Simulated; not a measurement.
# SnH: from a guess to a relaxed structure

Method: DFT PBE, scalar-relativistic, plane waves, PAW. Cutoff 420 eV, Gaussian smearing, Γ-centred meshes. Cell and atoms relax first on a coarse mesh, the cell is then made exact in the group found at 0.06 to 0.08 Å, and last on a converged mesh; the steps can't lower the symmetry of their start. No spin polarisation.

This trial cell of SnH was written down by chemical analogy (P-3m1, No. 164). Its size is a guess.

```yaml
crystal:
  lattice:
    - [4.40000, 0.00000, 0.00000]
    - [-2.20000, 3.81051, 0.00000]
    - [0.00000, 0.00000, 4.60000]
  atoms:
    - { symbol: Sn, position: [0.33333, 0.66667, 0.13000] }
    - { symbol: Sn, position: [0.66667, 0.33333, 0.87000] }
    - { symbol: H, position: [0.00000, 0.00000, 0.42000] }
    - { symbol: H, position: [0.00000, 0.00000, 0.58000] }
```

The zero of energy is the elements' standard structures at the same level (H₂ as a molecule); no fitted shifts are applied. The references include grey tin.

Problem. Which structure results?

Solution. The symmetry goes from P-3m1 (No. 164) to P6/mmm (No. 191). The volume per atom shrinks by 3.8 %, from 19.3 to 18.5 Å³. The shortest distance goes from 0.74 Å (H–H) to 0.76 Å (H–H). The end is written in a standard setting, so origin, axes and order of atoms can differ from the start's. Conventional cell: a = 5.190 Å, c = 3.181 Å. Sn is surrounded by 3 Sn at 3.00 Å, 2 Sn at 3.18 Å and 6 H at 3.23 Å; around H lie 1 H at 0.76 Å, 1 H at 2.42 Å, 2 H at 3.18 Å and 6 Sn at 3.23 Å.

```yaml
crystal:
  lattice:
    - [5.18950, 0.00000, 0.00000]
    - [-2.59475, 4.49424, 0.00000]
    - [0.00000, 0.00000, 3.18053]
  atoms:
    - { symbol: Sn, position: [0.33333, 0.66667, 0.00000] }
    - { symbol: Sn, position: [0.66667, 0.33333, 0.00000] }
    - { symbol: H, position: [0.00000, 0.00000, 0.38043] }
    - { symbol: H, position: [0.00000, 0.00000, 0.61957] }
```

Problem. How does it come out in energy, and is it a metal?

Solution.

| Property | Result |
| --- | --- |
| Energy over the elements | +0.14 eV/atom |
| Gap on the 12×12×10 mesh of the 4-atom cell | 0 eV (a metal) |

It can't be a ground state, since the elements alone are lower.

The last run used Gaussian smearing of 0.10 eV. The end has P-3m1 (No. 164) at a tolerance of 0.01 Å; the cell shown is made exact in the group found at 0.05 Å. With hydrogen, zero-point motion can shift formation energies by some tens of meV/atom. A later test with randomly moved atoms led to a structure 7 meV/atom lower, so this end is a saddle point or a shallow minimum.

Run times: 3 of the runs behind this (PBE cell relaxation; inputs of 4 atoms) needed 9.1 s to 3.3 min of wall time each, on one thread of Intel Xeon Platinum 8259CL (Skylake/Cascade Lake). Launch command: `dft run input.yaml --threads 1 --pin off --max-ram 2560MiB --backend cpu --events-out ev --progress --plain --runs-dir out`. The hosts were shared, and the program was a development build.
